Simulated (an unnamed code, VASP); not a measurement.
## One calculation of Zr2B, two programs

```xyz
3
Lattice="4.1518 0.0000 0.0000 -2.0759 3.5955 0.0000 0.0000 0.0000 2.6392" Properties=species:S:1:pos:R:3 pbc="T T T"
Zr    0.0000    2.3970    1.3196
Zr    2.0759    1.1985    1.3196
B     0.0000    0.0000    0.0000
```

Alike in both runs: task relaxation of cell and atoms; functional r2SCAN; k mesh 6 × 6 × 6; occupations gaussian, width 0.1 eV; no spin polarisation.

|  | VASP | unnamed code |
| --- | --- | --- |
| version | VASP 6.6.1 | unnamed code |
| potentials or method | VASP PAW PBE potentials, release 64 (Zr_sv, B) | scalar-relativistic, plane waves, PAW |
| plane-wave cutoff (eV) | 600 | 500 |
| valence electrons in the cell | 27 | 27 |

```tsv
	VASP	unnamed code	unnamed code less VASP
gap on the k mesh at the Fermi level, each at its own relaxed structure (eV)	none	none	-
relaxed volume (Å³/atom)	16.41	16.41	-0.003
relaxed cell length with the largest relative difference (Å)	2.811	2.814	+0.0022
energy change over the relaxation (meV/atom)	-348	-340	+7.6
```

A gap of «none» marks a metal or a gap that the smearing closes.

Caveats: the k mesh is coarse (spacing up to 0.40 Å⁻¹), so the values aren't converged; the volume moved by over 15 % (VASP); the PAW data sets were made with another functional, which shifts forces and pressure a little (VASP).

Time and hardware:

- unnamed code: 55 s of wall time on 1 thread (processor not recorded), started by `dft run input.yaml --threads 1 --pin off --max-ram 2560MiB --backend cpu --events-out ev --progress --plain --runs-dir out`.

Each run was timed once on a host shared with other jobs, which can slow it. The unnamed code's time covers its whole relaxation, of 6 steps. The unnamed code was a development build. These times show the scale of the cost.
